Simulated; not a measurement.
The calculation used DFT PBE, scalar-relativistic, plane waves, PAW. All cells share a 420 eV cutoff and Γ-centred k meshes spaced about 0.3 Å⁻¹ or finer (0.25 for metals, 2π included). Collinear spin where magnetic atoms keep a moment.

Relaxed structures of TiCuF4, with energies over the first row. Coordination counts F atoms around Cu and Ti (those within 1.25 times the shortest such distance or 1.15 times the sum of covalent radii; a plus sign parts nearer from farther groups; the shortest distance is added where it is long for a bond).

```tsv
#	form	sites	V (Å³/atom)	coordination	ΔE (meV/atom)	moments
1	Cmmm	Ti 2a; Cu 2c; F 4j, 4g	13.5	Ti 6, Cu 4+2	0	ferromagnetic moments up to 0.7 μB
2	P-42m	Ti 1d; Cu 1a; F 4n	14.1	Ti 4, Cu 4	66	no moments
```

A further structure, relaxed alike (ferromagnetic moments up to 0.9 μB):

```
CELL_PARAMETERS angstrom
3.56671 0.00000 0.00000
0.00000 3.56671 0.00000
0.00000 0.00000 5.35749
ATOMIC_POSITIONS crystal
Ti 0.00000 0.00000 0.00000
Cu 0.50000 0.50000 0.50000
F 0.00000 0.50000 0.77933
F 0.50000 0.00000 0.77933
F 0.00000 0.50000 0.22067
F 0.50000 0.00000 0.22067
```

Problem. Place it among the others.

Solution. It is the highest, 113 meV/atom above row 1, with space group P4/mmm (No. 123) and 11.4 Å³/atom. Counting F atoms around Cu and Ti, this cell has Ti 8, Cu 8 from 2.3 Å and row 1 has Ti 6, Cu 4+2. Ti has 8 F at 2.14 Å; Cu is surrounded by 8 F at 2.33 Å; F has 2 Ti at 2.14 Å, 2 Cu at 2.33 Å, 1 F at 2.36 Å and 4 F at 2.52 Å.

In such compounds of Cu and Ti a zero gap at this level may well be an artefact, since no Hubbard U is applied. The magnetic state reached may not be the lowest. Trial moments fell under 0.15 μB along the way in P-42m; another start might hold them. Cells relaxed within their symmetry can be saddle points. Some types were kept out of the candidates beforehand, so the set may lack a known form.

Run times: 4 of the runs behind this (inputs of 6 atoms; 1 unconverged or failed) lasted 1.8 to 15 min of wall time each, on one thread of Arm Neoverse V1. Launch command: `dft run input.yaml --threads 1 --pin off --max-ram 2560MiB --backend cpu --events-out ev --progress --plain --runs-dir out`. The hosts were shared, so the times are rough. The program was a development build.
